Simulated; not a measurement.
CsAuI3, settings compared

The input file (plane waves):

```yaml
crystal:
  lattice:
    - [0.0, 8.290279, 0.0]
    - [8.290279, 0.0, 0.0]
    - [4.145139, 4.145139, -6.040935]
  atoms:
    - { symbol: Au, position: [0.0, 0.0, 0.0] }
    - { symbol: Au, position: [0.5, 0.5, 0.0] }
    - { symbol: I, position: [0.222, 0.222, 0.0] }
    - { symbol: I, position: [0.222, 0.778, 0.0] }
    - { symbol: I, position: [0.778, 0.778, 0.0] }
    - { symbol: I, position: [0.778, 0.222, 0.0] }
    - { symbol: I, position: [0.7122, 0.7122, 0.5756] }
    - { symbol: I, position: [0.2878, 0.2878, 0.4244] }
    - { symbol: Cs, position: [0.75, 0.25, 0.5] }
    - { symbol: Cs, position: [0.25, 0.75, 0.5] }
  symmetry: { tolerance: 0.0003 }
kpoints:
  mp_grid: { grid: [3, 3, 3], shift: [0, 0, 0] }
magnetization:
  spin_polarized: false
scf:
  occupations: { method: fermi_dirac }
hamiltonian:
  pseudopotentials: { kind: paw }
  xc: r2scan
basis:
  ecutwfc: 500
output:
  forces: true
  stress: true
  eigenvalues: true
```

The command:

```bash
dft run input.yaml --threads 1 --pin off --max-ram 2560MiB --backend cpu --events-out ev --progress --plain --runs-dir out
```

Origin of the cell: a known structure type with other elements, at an estimated volume, so it need not be a known compound.

The smearing width isn't typed, so it takes its default of 0.1 eV.

Output of this run (shortened):

```
SCF iter   1: F=—  HF=-82875.234364 eV  Δρ=4.72e-3  dr2=9.84e-2  dr2_τ=4.79e-2  defer=24
SCF iter   2: F=—  HF=-82875.259817 eV  Δρ=1.69e-3  dr2=7.46e-3  dr2_τ=3.78e-3  defer=45
SCF iter   3: F=—  HF=-82875.260484 eV  Δρ=8.48e-4  dr2=2.00e-3  dr2_τ=1.72e-4  defer=27
SCF iter   4: F=—  HF=-82875.261089 eV  Δρ=1.47e-4  dr2=9.93e-5  dr2_τ=1.03e-5  defer=27
SCF iter   5: F=—  HF=-82875.260760 eV  Δρ=7.48e-5  dr2=3.53e-5  dr2_τ=4.43e-6  defer=27
SCF iter   6: F=—  HF=-82875.260761 eV  Δρ=2.92e-5  dr2=4.88e-6  dr2_τ=5.56e-7  defer=27
SCF iter   7: F=—  HF=-82875.260762 eV  Δρ=6.75e-6  dr2=2.71e-7  dr2_τ=6.68e-9  defer=27
SCF iter   8: F=-82875.260762 eV  HF=-82875.260762 eV  Δρ=1.83e-6  dr2=2.11e-8  dr2_τ=8.16e-10
SCF 1 converged in 8 iterations: F = -82875.260762 eV  dr2 = 2.11e-8
SCF converged after 8 iterations
Free energy (F): -82875.260762 eV
Harris-Foulkes:  -82875.260762 eV  (|F-HF|=5.41e-9)
Internal energy: -82875.259030 eV  (E = F + TS)
E sigma→0 (E₀):  -82875.259896 eV
Entropy (-TS):   -0.001732 eV (-0.173 meV/atom)
Fermi energy:    5.686452 eV
--- Per-component energies (eV) ---
  E_band       = -3472.056451
  E_kinetic    = 2629.809503
  E_local      = -22181.018196  (includes V_loc(G=0)·N_el)
  E_nonlocal   = -335.197488
  E_hartree    = 10695.903716
  E_xc         = -1487.499218
  E_vxc        = -1729.141776  (∫ρ·V_xc dr)
  E_paw        = -58680.126505  (= ΣΔE_a)
  E_vpaw       = -3353.570463  (= ΣTr[D̂ρ^β])
  E_aug_tail   = 0.001310  (compensation charges beyond the density's cutoff)
  E_vtau       = 105.239544  (kinetic-family band-sum trace: ∫τ·v_τ [+ j·A + Jᵃ·Aᵃ] dr)
  E_ewald      = -13517.317580
  E_core_change = 0.185429  (= ΣΔE_core)
  E_smearing   = -0.001732  (= −TS)
  Σ components = -82875.260762   (vs F -82875.260762, Δ=0.00e0)
--- Forces (eV/Å), atoms counted from 1 ---
  atom   1  Au     0.000000     0.000000     0.000000
[… 4 lines left out …]
  atom   6  I      0.560949    -0.560949     0.000000
  atom   7  I      0.000000     0.000000     0.325472
  atom   8  I     -0.000000    -0.000000    -0.325472
  atom   9  Cs     0.000000     0.000000     0.000000
  atom  10  Cs    -0.000000    -0.000000    -0.000000
  max |Σ_I F_I| component: 2.22e-16 eV/Å
--- Stress (GPa, compression-positive) ---
        1.868105      -0.000000      -0.000000
       -0.000000       1.868105      -0.000000
       -0.000000      -0.000000       1.221823
  P = ⅓ Tr σ = 1.6527 GPa (16.527 kbar)
```

The same input was run again with these changes:

1. `basis.ecutwfc` 500 → "58.8 Ry"
2. `hamiltonian.hubbard` default → { sites: [{ species: Au, l: d, u_eff: 8.0 }], double_counting: fll }
3. `basis.ecutrho_ratio` default → 8
4. `scf.mixing.preconditioner` default → none

```
 run            end  SCF iterations  P (GPa)  max force component (eV/Å)  moment (μB)  ΔE(σ→0) (meV/atom)
base      converged               8     1.65                       0.561            –                   0
   1      converged               8     1.65                       0.561            –               -1.46
   2      converged               9     2.15                       0.624            –                   –
   3  input refused               0        –                           –            –                   –
   4      converged               8     1.65                       0.561            –                0.00
```

Energies are compared only where functional, datasets, charge and starting cell are the same.

Caveats of the base run: no spin-orbit coupling, though heavy elements are present.

The base run took 21 s of wall time on 1 CPU thread(s) of a shared host, from the program's own first density.
